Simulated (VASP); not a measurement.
A run of VASP 6.6.1 is set up as follows.

The input INCAR:

```
SYSTEM = SrTe
ALGO = Fast
EDIFF = 1E-7
ENCUT = 520
GGA = PS
ISIF = 2
ISMEAR = 0
LASPH = .TRUE.
LCHARG = .TRUE.
LELF = .TRUE.
LREAL = .FALSE.
LVHAR = .TRUE.
LWAVE = .FALSE.
NBANDS = 15
NELM = 100
PREC = Accurate
SIGMA = 0.02
```

The input KPOINTS:

```
k-points
0
G
  6 6 6
  0 0 0
```

POSCAR

```
SrTe
1.0
    0.0000000000      3.6338000000      3.6338000000
    3.6338000000      0.0000000000      3.6338000000
    3.6338000000      3.6338000000      0.0000000000
Sr Te
1 1
Direct
    0.0000000000      0.0000000000      0.0000000000
    0.2500000000      0.2500000000      0.2500000000
```

Potentials or basis: VASP PAW PBE potentials, release 64 (Sr_sv, Te).

Run with:

```bash
$ cat potpaw_PBE.64/Sr_sv/POTCAR potpaw_PBE.64/Te/POTCAR > POTCAR
$ mpirun -np 1 vasp_std > vasp.out
```

Q: Estimate the pressure.

A: 1.1 GPa.

Q: Predict the band gap on the k mesh.

A: 2.79 eV, indirect (least direct gap 3.00 eV).

Caveat: the PAW data sets were made with another functional, which shifts forces and pressure a little; spin-orbit coupling is left out, which moves the levels of the heavy elements. A k mesh can miss the band edges.

Timing: the PBEsol single point behind this (2 atoms in its input) took 27 s (wall time) on one MPI rank of Intel Xeon Platinum 8559C (Emerald Rapids). The host was shared with other jobs, which can slow a run.
